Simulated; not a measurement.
An input:

```yaml
crystal:
  lattice:
    - [3.3687505996, 0.0, 0.0]
    - [-1.6843752998, 2.9174235983, 0.0]
    - [0.0, 0.0, 5.5783622814]
  atoms:
    - { symbol: Sb, position: [0.3333333333, 0.6666666667, 0.25] }
    - { symbol: Sb, position: [0.6666666667, 0.3333333333, 0.75] }
hamiltonian:
  xc: pbe
  pseudopotentials:
    kind: paw
    paw:
      Sb: "pseudopotentials/Sb.paw"
basis:
  ecutwfc: 420
  fft_grid_basis: typed
kpoints:
  mp_grid: { grid: [18, 18, 9], shift: [0, 0, 0] }
magnetization:
  spin_polarized: false
scf:
  occupations: { method: fermi_dirac, width: 0.1 }
```

Output

```
Engine: dft, x86_64-unknown-linux-gnu
Pseudopotentials: kind: paw
Pseudopotential: Sb, paw, valence charge 15, recommended cutoff 420 eV (normal) 
Functional definition: PBE
  parameter kappa = 0.804
  parameter beta = 0.06672455060314922
  exchange = pbe_x(kappa = kappa, mu = beta*pi^2/3)
  correlation = pbe_c(beta = beta)
Crystal: 2 atoms, lattice volume = 54.825 Å³
Basis set: ecut = 420 eV, 1099 PW (Γ)
Bands: 19, of which v1, the nominal top of the filled ones, is band 15 counted from 1 (14 counted from 0)
Symmetry: 24 space group operations
Space group: P63/mmc (ITA 194), of the structure as read, at distance tolerance 3.8e-5 Å
k-points: 185 of 2916
Non-local potential: Sb, projectors of the file, l = 0: 2, l = 1: 2, l = 2: 2, l = 3: 2
PAW form: soft (Blöchl's): semilocal exchange-correlation on the pseudo side does not see the compensation charge
PAW one-centre angular grid: Sb, 590 points (default); XC on 64 Gauss nodes
Initial density: superposition of atomic densities (neutral atoms: chi_scale 0, normalization atom), corrected by the library's trained network
Initial wavefunctions: pseudopotential atomic-orbital guess
Functional: x = pbe(κ = 0.804, μ = 0.2195149727645171), c = pbe(β = 0.06672455060314922)
SCF iter   1: F=—  HF=-12968.433425 eV  |F-HF|=—  |Δ(HF+E_count)|=         —  Δρ=1.28e-3  dr2=5.31e-4  ethr=1.77e-3  ⟨swp⟩=5.6  Hψ=16809  notcnv=0
SCF iter   2: F=—  HF=-12968.432227 eV  |F-HF|=—  |Δ(HF+E_count)|=   1.20e-3  Δρ=8.36e-4  dr2=2.21e-4  ethr=1.77e-6  ⟨swp⟩=2.4  Hψ=7820  notcnv=0
SCF iter   3: F=—  HF=-12968.432361 eV  |F-HF|=—  |Δ(HF+E_count)|=   1.33e-4  Δρ=4.74e-4  dr2=7.85e-5  ethr=7.37e-7  ⟨swp⟩=2.0  Hψ=4417  notcnv=0
SCF iter   4: F=—  HF=-12968.432432 eV  |F-HF|=—  |Δ(HF+E_count)|=   7.08e-5  Δρ=1.29e-4  dr2=6.49e-6  ethr=2.62e-7  ⟨swp⟩=2.0  Hψ=4443  notcnv=0
SCF iter   5: F=—  HF=-12968.432434 eV  |F-HF|=—  |Δ(HF+E_count)|=   2.53e-6  Δρ=5.23e-5  dr2=9.63e-7  ethr=2.16e-8  ⟨swp⟩=2.0  Hψ=4028  notcnv=0
SCF iter   6: F=-12968.432434 eV  HF=-12968.432434 eV  |F-HF|=7.74e-8  |Δ(HF+E_count)|=   4.59e-7  Δρ=1.38e-5  dr2=7.33e-8  ethr=3.33e-10  ⟨swp⟩=1.5  Hψ=10520  notcnv=0
SCF 1 converged in 6 iterations: F = -12968.432434 eV  dr2 = 7.33e-8
SCF converged after 6 iterations
Free energy (F): -12968.432434 eV
Harris-Foulkes:  -12968.432434 eV  (|F-HF|=7.74e-8)
Internal energy: -12968.386811 eV  (E = F + TS)
E sigma→0 (E₀):  -12968.409622 eV
Entropy (-TS):   -0.045623 eV (-22.811 meV/atom)
Fermi energy:    11.420319 eV
--- Per-component energies (eV) ---
  E_band       = -296.497978
  E_kinetic    = 412.630123
  E_local      = -2895.423570  (includes V_loc(G=0)·N_el)
  E_nonlocal   = 722.653445
  E_hartree    = 1320.561068
  E_xc         = -276.878604
  E_vxc        = -192.417728  (∫ρ·V_xc dr)
  E_paw        = -9148.567380  (= ΣΔE_a)
  E_vpaw       = -985.043320  (= ΣTr[D̂ρ^β])
  E_aug_tail   = -0.000003  (compensation charges beyond the density's cutoff)
  E_ewald      = -3103.361889
  E_smearing   = -0.045623  (= −TS)
  E_closure    = -0.000000  (closes the sum)
  Σ components = -12968.432434   (vs F -12968.432434, Δ=0.00e0)
```

Launched by

```sh
dft run input.yaml --threads 1 --pin off --max-ram 3584MiB --backend cpu --events-out ev --progress --plain --runs-dir out
```

On 1 thread of Intel(R) Xeon(R) Platinum 8259CL CPU @ 2.50GHz (Skylake/Cascade Lake) (shared host) this took about 8.2 s of wall time and 8.2 s of CPU time.
